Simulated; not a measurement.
**Calculated ¹⁹⁷Au nuclear quadrupole resonance for Au under strain**

Cell: an entry of the Crystallography Open Database (COD), relaxed with PBE at fixed cell and then changed (z stretched by 1 %, ions relaxed).

```
Au
1.0
     2.90000    0.00000    0.00000
    -1.45000    2.51147    0.00000
     0.00000    0.00000    4.92880
Au
2
Direct
  0.33333 0.66667 0.75000
  0.66667 0.33333 0.25000
```

Sites (sets of like atoms) are named by element and the number of their first atom in this list.

The numbers come from a DFT calculation (PBE, plane waves and PAW, scalar-relativistic, 420 eV cutoff, Γ-centred 18×18×10 k-points, Fermi–Dirac smearing 0.05 eV).

¹⁹⁷Au: I = 3/2, Q = 547.0 mb (year-2017 value). Static lattice, zero field.

Problem. At which frequencies do the ¹⁹⁷Au NQR lines lie?

Solution. For I = 3/2 there is one line, ν = (|C_Q|/2)(1 + η²/3)^½.

```csv
site,atoms,V_zz (10²¹ V/m²),C_Q (MHz),η,line frequencies (MHz)
Au,"1, 2",1.34,17.7,0.00,8.86
```

An axis of threefold or higher order runs through Au, so V_zz lies along it and η is zero.

The run finds no gap above 0.1 eV (a metal, or nearly one), so the gradients can move by 10 % or more with the k-mesh. Spin–orbit coupling is left out, which by the program's warning shifts gradients at and beside heavy atoms such as Au by some per cent, and by up to a factor of two.

The relaxation (1 step) took 13 s of wall time (13 s of CPU time) and 0.48 GiB at its peak, on 1 thread of Arm Neoverse V1 (aarch64; 8 cores open to the job, memory cap 3.0 GiB, no GPU), a shared host with a load of 0.5 a core.
